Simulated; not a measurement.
Energy, volume and coordination in In2SnTe2

Level of theory: DFT PBE, scalar-relativistic, plane waves, PAW. All cells share a 420 eV cutoff and Γ-centred k meshes spaced at most about 0.3 Å⁻¹ (about 0.25 or finer for metals, 2π included). No spin polarisation.

Temperature and zero-point effects are left out. Rows are sorted by volume; energies count from the lowest form computed. Coordination counts Te atoms around In and Sn (those within 1.25 times the shortest such distance or 1.15 times the sum of covalent radii; a plus sign parts nearer from farther groups; the shortest distance is added where it is long for a bond).

| row | form | source | atoms | coordination | V (Å³/atom) | gap on mesh (eV) | ΔE (meV/atom) |
| --- | --- | --- | --- | --- | --- | --- | --- |
| 1 | P4/mmm | invented | 5 | In 4 from 3.4 Å, Sn 8 from 3.5 Å | 31.4 | 0 | 167 |
| 2 | C2/m | invented | 5 | In 3, Sn 2 | 31.8 | 0 | 124 |
| 3 | P6mm | invented | 5 | In 2, Sn 6 from 3.6 Å | 32.3 | 0 | ? |
| 4 | P4/mmm | invented | 5 | In 1, Sn 2+8 from 4.6 Å | 34.0 | 0 | 351 |
| 5 | P-3m1 | invented | 5 | In 3, Sn 6 | 34.0 | 0 | 0 |

The cell of row 3:

Space group P6mm (No. 183). a = 5.418 Å, b = 5.418 Å, c = 6.355 Å, α = 90.00°, β = 90.00°, γ = 120.00°
```tsv
atom	site	symmetry	x	y	z
In	2b	3m.	0.3333	0.6667	0.4325
Sn	1a	6mm	0.0000	0.0000	0.2096
Te	2b	3m.	0.3333	0.6667	0.9305
```

Q: How far above the lowest form does the open row lie?

A: 291 meV/atom, which puts it above row 1 and below row 4. Counting Te atoms around In and Sn, row 3 has In 2, Sn 6 from 3.6 Å and the lowest form (row 5) has In 3, Sn 6.

An observed structure of this formula, if there is one, may be missing.

No dispersion correction is applied, so the spacing and binding between layers, chains or molecules are poorly described (C2/m), and this can change margins and order among such cells. Spin–orbit coupling, which can matter for Te, is left out. Cells relaxed within their symmetry can be saddle points. Some types were kept out of the candidates beforehand, so the set may lack a known form.
